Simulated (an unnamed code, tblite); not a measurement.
## A script for BP (GFN2-xTB)

These are simulated results from tblite 0.8.0, not measurements. The cell was built from a prototype and was relaxed with r2SCAN in plane waves (unnamed code). Not every such cell is a known phase. All runs are without spin polarisation.

Space group P6_3mc (No. 186), hexagonal; a = 3.191 Å, c = 5.295 Å in the conventional setting, 11.67 Å³ an atom. B is surrounded by 4 P at 1.96–1.98 Å; P is surrounded by 4 B at 1.96–1.98 Å.

tblite solves periodic systems at the zone centre alone, so the script builds a cluster of 3×3×2 conventional cells (72 atoms), which folds in a coarse mesh of k points.

run.py reads:

```python
import json
from ase import Atoms
from ase.build import make_supercell
from ase.units import Bohr, GPa, Hartree
from tblite.interface import Calculator

atoms = Atoms(['B', 'B', 'P', 'P'],
              cell=[[3.19081306, 0.0, 0.0], [-1.59540653, 2.76332517, 0.0], [0.0, 0.0, 5.29537164]],
              scaled_positions=[[0.333333333, 0.666666667, 0.000430169], [0.666666667, 0.333333333, 0.500430169], [0.333333333, 0.666666667, 0.374569831], [0.666666667, 0.333333333, 0.874569831]],
              pbc=True)
cluster = make_supercell(atoms, [[3, 0, 0], [0, 3, 0], [0, 0, 2]])
calc = Calculator('GFN2-xTB', cluster.numbers, cluster.positions / Bohr, lattice=cluster.cell[:] / Bohr, periodic=cluster.pbc)
calc.set('temperature', 0.02 / Hartree)
calc.set('max-iter', 150)
res = calc.singlepoint()
levels = res.get('orbital-energies') * Hartree
nv = round(res.get('orbital-occupations').sum() / 2)
cells = len(cluster) // len(atoms)
out = {'energy_per_cell': res.get('energy') * Hartree / cells, 'homo': levels[nv - 1], 'lumo': levels[nv],
       'stress': (-res.get('virial') * Hartree / cluster.get_volume() / GPa).tolist(), 'charges': res.get('charges')[:len(atoms)].tolist(), 'electrons': 2 * nv / cells}
json.dump(out, open('results.json', 'w'))
for key, value in out.items():
    print(key, value)
```

Command: `python run.py`.

Output:

```
------------------------------------------------------------
  cycle        total energy    energy error   density error
------------------------------------------------------------
      1     -132.6111166552  -1.3354286E+02   3.5932351E-01
      2     -113.1830578255   1.9428059E+01   4.2850704E-01
      3     -133.4435969414  -2.0260539E+01   1.7644126E-01
      4     -134.8657631083  -1.4221662E+00   6.2162809E-02
      5     -135.8109610804  -9.4519797E-01   1.7304283E-02
      6     -135.8686630459  -5.7701965E-02   3.9487361E-03
      7     -135.8723398380  -3.6767922E-03   6.0812867E-04
      8     -135.8723632559  -2.3417867E-05   4.3382471E-04
      9     -135.8723744481  -1.1192233E-05   3.0792382E-04
     10     -135.8723847546  -1.0306499E-05   9.3383596E-05
     11     -135.8723866082  -1.8535771E-06   2.0820602E-05
     12     -135.8723866127  -4.5017714E-09   9.9091599E-06
------------------------------------------------------------

energy_per_cell -205.4042201205475
homo -8.708302655761898
lumo -6.664104123988833
stress [[5.851715826531403, -0.0003806841011758514, 1.9810931849855574e-06], [-0.00038068410117615844, 5.851276091521131, -1.1437846704990441e-06], [1.9810931854430073e-06, -1.1437846707189277e-06, 2.6186526563470314]]
charges [0.19770608021824376, 0.1977534278414499, -0.1977923534729674, -0.1977226305922712]
electrons 16.0
```

The cycle table is in hartree for the whole cluster, and the lines after it are in eV (the energy for one cell). The printed stress is in GPa and positive in compression, and the pressure is its mean diagonal.

GFN2-xTB gives a gap of 2.04 eV. On the same cell, plane-wave PBE (unnamed code, 12×12×6 k points and the special points) gives a gap of 1.04 eV and r2SCAN a gap of 1.19 eV; on shared hosts these took about 6.4 and 15 core-seconds on the 4-atom cell. Semilocal gaps usually lie below measured ones. xTB was fitted to molecules, so gaps, charges and pressures of solids can be far off, and the gap also depends on the size of the cluster.

The same script was run on cells scaled at fixed shape and fractional coordinates:

| volume (Å³/atom) | energy (meV/atom) | pressure (GPa, positive in compression) | gap (eV) |
| --- | --- | --- | --- |
| 10.27 | 156.5 | 33.99 | 1.31 |
| 10.97 | 46.4 | 17.07 | 1.71 |
| 11.67 | 0.0 | 4.77 | 2.04 |
| 12.37 | -0.2 | -4.37 | 2.33 |
| 13.07 | 33.7 | -10.97 | 2.52 |

A Birch-Murnaghan fit puts the minimum at 12.02 Å³/atom, 2.9 % above the given cell, with a bulk modulus of 155 GPa at fixed shape.

xTB was fitted mostly to molecules, and a small cluster samples few k points, so gaps, pressures and kinks along a curve can be far from a solid's.
